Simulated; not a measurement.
These are results of DFT PBE, scalar-relativistic, plane waves, PAW, not measurements. Settings: cutoff 420 eV, Γ-centred meshes spaced at most about 0.3 Å⁻¹, and about 0.25 Å⁻¹ or finer for metals (2π included), Gaussian smearing. Collinear spin in cells that started with moments and kept them past the coarse steps, no spin elsewhere.

Temperature and zero-point effects are left out.

Compare these two cells of Lu₃NbF, each relaxed at this level.

1. (no spin)

Space group Pm-3m (No. 221). a = 5.379 Å, b = 5.379 Å, c = 5.379 Å, α = 90.00°, β = 90.00°, γ = 90.00°
```json
{"atom": "Lu", "site": "3d", "symmetry": "4/mm.m", "x": "0.0000", "y": "0.0000", "z": "0.5000"}
{"atom": "Nb", "site": "1a", "symmetry": "m-3m", "x": "0.0000", "y": "0.0000", "z": "0.0000"}
{"atom": "F", "site": "1b", "symmetry": "m-3m", "x": "0.5000", "y": "0.5000", "z": "0.5000"}
```

2. (site moments Nb 0.5 μB)

Space group P4/mmm (No. 123). a = 5.751 Å, b = 5.751 Å, c = 4.799 Å, α = 90.00°, β = 90.00°, γ = 90.00°
```
atom  site  symmetry       x       y       z
  Lu    2e      mmm.  0.5000  0.0000  0.5000
  Lu    1d     4/mmm  0.5000  0.5000  0.5000
  Nb    1c     4/mmm  0.5000  0.5000  0.0000
   F    1a     4/mmm  0.0000  0.0000  0.0000
```

Question: Which placement of the atoms is lower in energy, and by how much?

Answer: Cell 1 is lower, by 0.68 eV/atom. The two share one framework of sites and differ in which element sits where. Cell 1 has space group Pm-3m (No. 221), 31.1 Å³/atom and no gap on its mesh; cell 2 has space group P4/mmm (No. 123), 31.7 Å³/atom and no gap. Counting Lu or Nb atoms around F (for each partner element, those within 1.25 times its shortest distance or 1.15 times the sum of covalent radii, where it is the nearest in units of that sum or under 1.3; the shortest distance is added where it exceeds 1.18 times the sum of covalent radii), cell 1 has F 12 from 3.8 Å and cell 2 has F 8 from 3.7 Å. Their magnetic states differ too. Even the lower one lies +0.34 eV/atom against the reference forms of the elements (uncorrected), so neither is stable at this level. Both come from invented guesses. A third cell relaxed alike, in Pm-3m, lies 0.99 eV/atom below the lower of the two.

A magnetic state wasn't ruled out in cells without spin, among them Pm-3m. The magnetic state reached may not be the lowest. Cells relaxed within their symmetry can be saddle points.

Run times: 3 of the runs behind this (PBE cell relaxation; inputs of 5 atoms) needed 70 s to 22 min of wall time each, on one thread of Intel Xeon at 2.5 GHz (Skylake/Cascade Lake). Launch command: `dft run input.yaml --threads 1 --pin off --max-ram 2560MiB --backend cpu --events-out ev --progress --plain --runs-dir out`. The hosts were shared, so the times are rough. The program was a development build.
